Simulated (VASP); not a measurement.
# Si3N4: electric field gradients with PBE

The system is Si3N4.

```xyz
28
Lattice="7.7660 0.0000 0.0000 -3.8830 6.7256 0.0000 0.0000 0.0000 5.6297" Properties=species:S:1:pos:R:3 pbc="T T T"
Si   -1.3480    3.4424    3.8219
Si    1.5757    3.8370    3.8219
Si   -0.2278    6.1717    3.8219
Si    3.6552    0.5539    1.0070
Si    2.5350    3.2831    1.0070
Si    5.4587    2.8886    1.0070
Si    1.3182    1.1281    2.6565
Si    6.1299    0.5775    2.6565
Si    4.2009    5.0199    2.6565
Si    0.3179    1.7056    5.4713
Si   -2.5648    5.5974    5.4713
Si    2.2469    6.1480    5.4713
N     0.0000    0.0000    2.6633
N     0.0000    0.0000   -0.1515
N     0.0000    4.4837    3.4951
N     3.8830    2.2419    0.6802
N     2.7250    4.1030    2.5441
N     2.8502    0.3084    2.5441
N     6.0738    2.3141    2.5441
N     2.1908    4.4114    5.3590
N    -1.1580    2.6226    5.3590
N    -1.0328    6.4171    5.3590
N     1.2178    2.1432    4.0465
N     1.4180    6.7086    4.0465
N    -2.6358    4.5993    4.0465
N     1.2472    2.1263    1.2317
N     5.1008    4.5823    1.2317
N     5.3010    0.0169    1.2317
```

Measurements of this composition are mostly on another form, of space group No. 176.

```json
{
 "Program": "VASP 6.6.1",
 "Task": "electric field gradients",
 "Functional": "PBE",
 "Potentials or basis": "VASP PAW PBE potentials, release 64 (Si, N)",
 "Cutoff": "520 eV",
 "k mesh": "4 × 4 × 5",
 "Occupations": "fermi-dirac, width 0.02 eV",
 "Spin": "no spin polarisation",
 "Dipole correction": "no",
 "Further INCAR settings": "LREAL = Auto; ALGO = Normal; EDIFF = 1e-08; NBANDS = 84"
}
```

```json
{"Pressure": "3.7 GPa", "Largest force": "0.024 eV/Å", "Band gap on the k mesh": "4.69 eV, indirect (least direct gap 4.74 eV)"}
```

Forces on the atoms (eV/Å):
```
Si  -0.015 -0.011  0.003
Si   0.017 -0.007  0.003
Si  -0.002  0.018  0.003
Si  -0.002 -0.018  0.003
Si  -0.015  0.011  0.003
Si   0.017  0.007  0.003
Si  -0.011 -0.009  0.008
Si   0.014 -0.005  0.008
Si  -0.003  0.014  0.008
Si  -0.003 -0.014  0.008
Si  -0.011  0.009  0.008
Si   0.014  0.005  0.008
N    0.000  0.000 -0.008
N    0.000  0.000 -0.008
N    0.000  0.000  0.001
N    0.000  0.000  0.001
N   -0.015  0.002 -0.014
N    0.005 -0.014 -0.014
N    0.009  0.012 -0.014
N    0.009 -0.012 -0.014
N   -0.015 -0.002 -0.014
N    0.005  0.014 -0.014
N   -0.024  0.003  0.005
N    0.009 -0.022  0.005
N    0.015  0.019  0.005
N    0.015 -0.019  0.005
N   -0.024 -0.003  0.005
N    0.009  0.022  0.005
```

Levels at points of the mesh, in eV from the valence-band top:
| k point | band 61 | band 62 | band 63 | band 64 | band 65 | band 66 | band 67 | band 68 |
| --- | --- | --- | --- | --- | --- | --- | --- | --- |
| (0.00, 0.00, 0.00) | -0.74 | -0.69 | -0.38 | -0.06 | 4.69 | 4.69 | 4.97 | 5.35 |
| (0.50, 0.00, 0.00) | -0.84 | -0.68 | -0.56 | 0.00 | 5.01 | 5.21 | 5.31 | 5.66 |

Electric field gradients, principal values (V/Å²):
```csv
atom,Vxx,Vyy,Vzz
1 Si,0.443,14.310,-14.753
2 Si,0.443,14.310,-14.752
3 Si,0.443,14.310,-14.752
4 Si,0.443,14.310,-14.753
5 Si,0.443,14.310,-14.752
6 Si,0.443,14.310,-14.752
7 Si,-1.312,-7.445,8.757
8 Si,-1.312,-7.445,8.757
9 Si,-1.311,-7.445,8.757
10 Si,-1.312,-7.445,8.757
11 Si,-1.312,-7.445,8.757
12 Si,-1.311,-7.445,8.757
13 N,26.340,26.341,-52.681
14 N,26.340,26.341,-52.681
15 N,17.783,17.784,-35.566
16 N,17.783,17.784,-35.566
17 N,19.039,24.085,-43.124
18 N,19.040,24.085,-43.125
19 N,19.039,24.085,-43.124
20 N,19.039,24.085,-43.124
21 N,19.040,24.085,-43.125
22 N,19.039,24.085,-43.124
23 N,18.372,22.986,-41.358
24 N,18.373,22.986,-41.358
25 N,18.373,22.986,-41.359
26 N,18.372,22.986,-41.358
27 N,18.373,22.986,-41.358
28 N,18.373,22.986,-41.359
```

It took 6.6 min on 1 thread of Intel(R) Xeon(R) 6975P-C (Granite Rapids) (shared host), peak memory 0.48 GiB.

Caveat: an odd mesh through Γ misses points on the zone boundary, where band edges often lie.
